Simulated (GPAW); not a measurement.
# NiSe2 (Fm-3m) in GPAW: single point with PBE+U

Aim: the single point of NiSe2 with PBE+U.

All numbers are computed with GPAW 26.7.0; they aren't measurements. Logs are shortened: lines on timing, memory, paths and dates and some standing lists are left out, and cuts for length are marked. The log counts tension as positive stress, the text compression.

## Step 1: The structure

Symmetry: Fm-3m, No. 225, cubic system. The conventional cell has a = 5.896 Å, b = 5.896 Å, c = 5.896 Å, α = 90.00°, β = 90.00°, γ = 90.00°. Around Ni (site symmetry m-3m) lie 8 Se at 2.55 Å. Se (site symmetry -43m) has 4 Ni at 2.55 Å as nearest neighbours.

The cell comes from a database or a generator and needn't be the stable form of this composition.

## Step 2: Single point, PBE+U

run.py

```python
from ase import Atoms
from ase.dft.bandgap import bandgap
from ase.io import write
from ase.units import GPa
from gpaw import GPAW, PW

atoms = Atoms(['Ni', 'Se', 'Se'],
              cell=[[0.0, 2.94801619, 2.94801619],
                    [2.94801619, 0.0, 2.94801619],
                    [2.94801619, 2.94801619, 0.0]],
              scaled_positions=[[0.0, 0.0, 0.0],
                                [0.25, 0.25, 0.25],
                                [0.75, 0.75, 0.75]],
              pbc=True)

calc = GPAW(mode=PW(600),
            xc='PBE',
            kpts={'size': (6, 6, 6), 'gamma': True},
            occupations={'name': 'methfessel-paxton', 'order': 0, 'width': 0.05},
            setups={'Ni': ':d,8.0'},
            nbands=26,
            convergence={'density': 1e-05, 'energy': 1e-05},
            maxiter=150,
            txt='gpaw.txt')
atoms.calc = calc
energy = atoms.get_potential_energy()
forces = atoms.get_forces()
stress = atoms.get_stress()
calc.write('gs.gpw')
write('result.traj', atoms)
print(f'Energy: {energy:.6f} eV')
print('Forces (eV/A):')
print(forces.round(4))
print('Stress (GPa):', (stress / GPa).round(3))
print('Fermi level:', round(calc.get_fermi_level(), 4), 'eV')
print(f'Gap: {bandgap(calc)[0]:.4f} eV, direct: {bandgap(calc, direct=True)[0]:.4f} eV')
```

Potentials or basis: GPAW PAW data sets (gpaw-data 1.2.1), pw.

Launch:

```
OMP_NUM_THREADS=1 python run.py
```

gpaw.txt:

```text
__  _  _
 | _ |_)|_||  |
 |__||  | ||/\| - 26.7.0

Input parameters:
  mode=PW(ecut=600.0),
  convergence={'density': 1e-05, 'energy': 1e-05},
  kpts=MonkhorstPack(size=(6, 6, 6), gamma=True),
  maxiter=150,
  nbands=26,
  occupations=Occupations(name='methfessel-paxton', order=0, width=0.05),
  setups={'Ni': ':d,8.0'},
  xc=XC(name='PBE')

Diagonalizing LCAO Hamiltonian
Converting LCAO to pw mode

                     Se

            Se

       Ni

Atoms  # Å, Bohr magnetons
|   | symbol |        x |        y |        z |    initial magnetic moments |
|---|--------|----------|----------|----------|-----------------------------|
| 0 |     Ni | 0.000000 | 0.000000 | 0.000000 | ( 0.0000,  0.0000,  0.0000) |
| 1 |     Se | 1.474008 | 1.474008 | 1.474008 | ( 0.0000,  0.0000,  0.0000) |
| 2 |     Se | 4.422024 | 4.422024 | 4.422024 | ( 0.0000,  0.0000,  0.0000) |

Unit cell  # Å
| periodic |        x |        y |        z |  lengths |    angles |
|----------|----------|----------|----------|----------|-----------|
|      yes | 0.000000 | 2.948016 | 2.948016 | 4.169124 | 60.000000 |
|      yes | 2.948016 | 0.000000 | 2.948016 | 4.169124 | 60.000000 |
|      yes | 2.948016 | 2.948016 | 0.000000 | 4.169124 | 60.000000 |

Number of symmetries: 48
Symmetry operations  # r_c * U_cc + t_c -> r_c
|    | kind |            matrix            |
|----|------|------------------------------|
|  0 |  σ   |  1, 0, 0,  1, 0,-1,  1,-1, 0 |
|  1 |  C2  |  1, 0, 0,  1,-1, 0,  1, 0,-1 |
|  2 |  E   |  1, 0, 0,  0, 1, 0,  0, 0, 1 |
|  3 |  σ   |  1, 0, 0,  0, 0, 1,  0, 1, 0 |
|  4 |  C4  |  1, 0,-1,  1, 0, 0,  1,-1, 0 |
|  5 |  S6  |  1, 0,-1,  1,-1, 0,  1, 0, 0 |
|  6 |  σ   |  1, 0,-1,  0, 1,-1,  0, 0,-1 |
|  7 |  C3  |  1, 0,-1,  0, 0,-1,  0, 1,-1 |
|  8 |  S6  |  1,-1, 0,  1, 0, 0,  1, 0,-1 |
|  9 |  C4  |  1,-1, 0,  1, 0,-1,  1, 0, 0 |
| 10 |  C3  |  1,-1, 0,  0,-1, 1,  0,-1, 0 |
| 11 |  σ   |  1,-1, 0,  0,-1, 0,  0,-1, 1 |
| 12 |  σ   |  0, 1, 0,  1, 0, 0,  0, 0, 1 |
| 13 |  C4  |  0, 1, 0,  0, 1,-1, -1, 1, 0 |
| 14 |  C3  |  0, 1, 0,  0, 0, 1,  1, 0, 0 |
| 15 |  S6  |  0, 1, 0, -1, 1, 0,  0, 1,-1 |
| 16 |  C2  |  0, 1,-1,  1, 0,-1,  0, 0,-1 |
| 17 |  σ   |  0, 1,-1,  0, 1, 0, -1, 1, 0 |
| 18 |  S4  |  0, 1,-1,  0, 0,-1,  1, 0,-1 |
| 19 |  C4  |  0, 1,-1, -1, 1, 0,  0, 1, 0 |
| 20 |  C3  |  0, 0, 1,  1, 0, 0,  0, 1, 0 |
| 21 |  σ   |  0, 0, 1,  0, 1, 0,  1, 0, 0 |
| 22 |  S6  |  0, 0, 1,  0,-1, 1, -1, 0, 1 |
| 23 |  C4  |  0, 0, 1, -1, 0, 1,  0,-1, 1 |
| 24 |  S4  |  0, 0,-1,  1, 0,-1,  0, 1,-1 |
| 25 |  C3  |  0, 0,-1,  0, 1,-1,  1, 0,-1 |
| 26 |  C2  |  0, 0,-1,  0,-1, 0, -1, 0, 0 |
| 27 |  S6  |  0, 0,-1, -1, 0, 0,  0,-1, 0 |
| 28 |  S4  |  0,-1, 1,  1,-1, 0,  0,-1, 0 |
| 29 |  C4  |  0,-1, 1,  0, 0, 1, -1, 0, 1 |
| 30 |  C2  |  0,-1, 1,  0,-1, 0,  1,-1, 0 |
| 31 |  σ   |  0,-1, 1, -1, 0, 1,  0, 0, 1 |
| 32 |  C3  |  0,-1, 0,  1,-1, 0,  0,-1, 1 |
| 33 |  S6  |  0,-1, 0,  0, 0,-1, -1, 0, 0 |
| 34 |  S4  |  0,-1, 0,  0,-1, 1,  1,-1, 0 |
| 35 |  C2  |  0,-1, 0, -1, 0, 0,  0, 0,-1 |
| 36 |  C2  | -1, 1, 0,  0, 1, 0,  0, 1,-1 |
| 37 |  S6  | -1, 1, 0,  0, 1,-1,  0, 1, 0 |
| 38 |  S4  | -1, 1, 0, -1, 0, 1, -1, 0, 0 |
| 39 |  C3  | -1, 1, 0, -1, 0, 0, -1, 0, 1 |
| 40 |  S6  | -1, 0, 1,  0, 0, 1,  0,-1, 1 |
| 41 |  C2  | -1, 0, 1,  0,-1, 1,  0, 0, 1 |
| 42 |  C3  | -1, 0, 1, -1, 1, 0, -1, 0, 0 |
| 43 |  S4  | -1, 0, 1, -1, 0, 0, -1, 1, 0 |
| 44 |  C2  | -1, 0, 0,  0, 0,-1,  0,-1, 0 |
| 45 |  i   | -1, 0, 0,  0,-1, 0,  0, 0,-1 |
[... 77 lines left out ...]

  Se:
    name:    Selenium
    Z:       34.0
    valence: 6
    core:    28
    charge:  0.0  # [|e|]
    compensation charges:
      type: gauss
      rc: 0.27  # [Å]
      lmax: 2
    cutoffs:
      filter: 1.77  # [Å]
      core: 2.67  # [Å]
    projectors
    | kind |    occ | energy [eV] | rcut [Å] |
    |------|--------|-------------|----------|
    |   4s |  2.000 |     -17.277 |    0.847 |
    |   4p |  4.000 |      -6.512 |    1.005 |
    |    s |        |       9.935 |    0.847 |
    |    p |        |      20.699 |    1.005 |
    |    d |        |       0.000 |    0.847 |

    Using partial waves for Se as LCAO basis

Reference energy: -173575.062708  # eV

eigensolver:
  PPCG
  Converge bands: occupied
  niter=2

density mixing:
  MSR1-Mixer
  Pratt-step length: 0.05
  Maximum mixing coefficient: 0.75
  Old densities: 10
  SVD Regularization: 0.005
  Good broyden scale: 1.0
  Trust region scale: 1.0
  Backstep threshold: 4.0
  History deletion threshold: 6.0
  Fourier metric: weight=20.0, sigma=0.015

occupation numbers:
  Methfessel-Paxton:
    width: 0.0500  # eV
    order: 0

poisson solver:
  ecut: 4800.0  # eV

xc functional:
  name: PBE with 2 nearest neighbor stencil

convergence criteria:
- Maximum integral of absolute [dens]ity change: 1e-05 electrons / valence electron
- Maximum [total energy] change in last 3 cyles: 1e-05 eV / valence electron
- Maximum integral of absolute [eigenst]ate change: 4e-08 eV^2 / valence electron
maximum number of iterations: 150

SCF iterations
|iter     | |      energy | eigst |  dens |
|---------|-|-------------|-------|-------|
|iter:   1| |  -13.679189 | -0.05 |       |
|iter:   2| |  -11.618893 | -1.83 | -0.97 |
|iter:   3| |  -10.442287 | -1.16 | -1.07 |
|iter:   4| |   -9.546080 | -1.43 | -1.13 |
|iter:   5| |   -9.621210 | -2.25 | -1.60 |
|iter:   6| |   -9.523631 | -2.72 | -1.63 |
|iter:   7| |   -9.529670 | -4.29 | -2.52 |
|iter:   8| |   -9.531166 | -4.45 | -2.47 |
|iter:   9| |   -9.531639 | -5.00 | -3.14 |
|iter:  10| |   -9.531689 | -6.61 | -3.86 |
|iter:  11| |   -9.531686c| -7.40c| -3.90 |
|iter:  12| |   -9.531683c| -8.00c| -4.27 |
|iter:  13| |   -9.531683c| -8.24c| -5.32c|

Converged in 13 steps
Energy contributions relative to reference atoms: (reference = -173575.062708)

Energy contributions:
  Kinetic:          45.047196
  Coulomb:         -36.536864
  Zero:             -0.022999
  External:          0.000000
  Xc:              -18.016499
  Entropy:          -0.005033
  Spinorbit:         0.000000
  ----------------------------
  Free energy:      -9.534200
  Extrapolated:     -9.531683

dipole moment: (-11.449499, -11.449499, -11.449499)  # |e|*Ang

Fermi level: 8.570
Eigenvalues  # (at kpt = [0.000, 0.000, 0.000])
| band index |      eig [eV] | occ [0-2] |
|------------|---------------|-----------|
|          0 |       -52.580 |     2.000 |
|        ... |               |           |
|          8 |         5.179 |     2.000 |
|          9 |         5.179 |     2.000 |
|         10 |         8.266 |     2.000 |
|         11 |         8.266 |     2.000 |
|         12 |         8.266 |     2.000 |
|         13 |         8.297 |     2.000 |
[... 8 lines left out ...]
|         22 |        17.089 |     0.000 |
|         23 |        28.456 |     0.000 |
|        ... |               |           |
|         25 |        28.457 |     0.000 |

No gap
No difference between direct/indirect transitions

Forces  # eV/Ang
|       x |        y |        z |
|---------|----------|----------|
| 0.00000 | -0.00000 | -0.00000 |  # Ni   0
| 0.00000 |  0.00000 |  0.00000 |  # Se   1
| 0.00000 |  0.00000 | -0.00000 |  # Se   2

Stress tensor  # eV/Ang^3
|         x |         y |         z |
|-----------|-----------|-----------|
| -0.036308 |  0.000000 |  0.000000 |
|  0.000000 | -0.036308 |  0.000000 |
|  0.000000 |  0.000000 | -0.036308 |

# Writing to gs.gpw (mode='')
```

Run time: 11 s. Hardware: 1 thread of Intel Xeon 6975P-C (Granite Rapids), shared host; peak memory 0.16 GiB.

Results:

```yaml
Free_energy: -9.5342 eV
Pressure: 5.8 GPa
Band_gap_on_the_k_mesh: none (metal or under the smearing width)
```

Levels at points of the mesh, in eV from the Fermi level:
```
           k point  band 10  band 11  band 12  band 13  band 14  band 15  band 16  band 17  band 18  band 19
(0.00, 0.00, 0.00)    -3.39    -0.30    -0.30    -0.30    -0.27    -0.27    -0.27     3.66     3.66     3.66
(0.50, 0.50, 0.00)    -3.20    -3.07    -3.07    -1.80     1.89     2.09     2.09     2.21     8.21     8.36
(0.50, 0.50, 0.50)    -3.44    -3.11    -3.11    -3.11    -1.58    -0.20    -0.20     6.90     7.53     8.21
```

Caveat: the stock nickel data set gives pressures a few GPa off other programs; the run has no spin polarisation; U without spin polarisation on a metal has little footing. Spin polarisation is off, so any magnetic state and its effect on volume and gap are missing.
